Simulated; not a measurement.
CaClBr (Janus 2H monolayer) was relaxed with 4 functionals in a PAW code, cell and atoms free, the symmetry of the start kept (meshes: PBE 12×12×1, r2SCAN 6×6×1, PBEsol 6×6×1, LDA 6×6×1). Values at 0 K without nuclear motion; spin polarisation is off, and the phase may be a hypothetical one.

The LDA result:
```
CELL_PARAMETERS angstrom
3.86848 0.00000 0.00000
-1.93424 3.35020 0.00000
0.00000 0.00000 30.92385
ATOMIC_POSITIONS crystal
Ca 0.33333 0.66667 0.29344
Cl 0.66667 0.33333 0.34344
Br 0.66667 0.33333 0.23623
```
The sheet repeats along a and b alone.

In-plane lattice: a = 3.868 Å, b = 3.868 Å, γ = 120.0°; thickness between the outer nuclei 3.32 Å. Ca is surrounded by 3 Cl at 2.72 Å and 3 Br at 2.85 Å; Cl is surrounded by 3 Ca at 2.72 Å; Br is surrounded by 3 Ca at 2.85 Å.

(1) Order the functionals by the relaxed area, smallest first.
A. LDA
B. PBE
C. PBEsol
D. r2SCAN

(2) What lattice does r2SCAN give?

(3) What lattice does PBE give?

(4) Held at the r2SCAN cell, what mean stress do LDA and PBE find, and does its sign point to their own minimum?

Answers

(1) A (4.32 Å²/atom), C (4.49 Å²/atom), D (4.60 Å²/atom), B (4.67 Å²/atom).

(2) a = 3.993 Å; the area differs by +6.5 % from LDA's. Ca has 3 Cl at 2.79 Å and 3 Br at 2.92 Å; Cl has 3 Ca at 2.79 Å; Br has 3 Ca at 2.92 Å.

(3) a = 4.022 Å; the area differs by +8.1 % from LDA's. Ca has 3 Cl at 2.80 Å and 3 Br at 2.94 Å; Cl has 3 Ca at 2.80 Å; Br has 3 Ca at 2.94 Å.

(4) Yes. LDA -1.68 N/m, and its relaxed area is -6.1 % from r2SCAN's; PBE +0.40 N/m, and its relaxed area is +1.5 % from r2SCAN's. Compression counts positive, so a positive stress asks for a larger cell.

Wall time of the runs with 3 atoms in the input: LDA single point, 13 s; PBE band structure, 13 s; LDA relaxation, 20 s; PBEsol relaxation, 28 s; PBE relaxation, 35 s; r2SCAN relaxation, 61 s. They ran on 4 threads of Intel Xeon at 2.5 GHz (Skylake/Cascade Lake). Launch command: `dft run input.yaml --threads 4 --pin off --max-ram 5529MiB --backend cpu --events-out ev --progress --plain --runs-dir out`. This isn't a like-for-like benchmark. The hosts were shared, and the program was a development build.
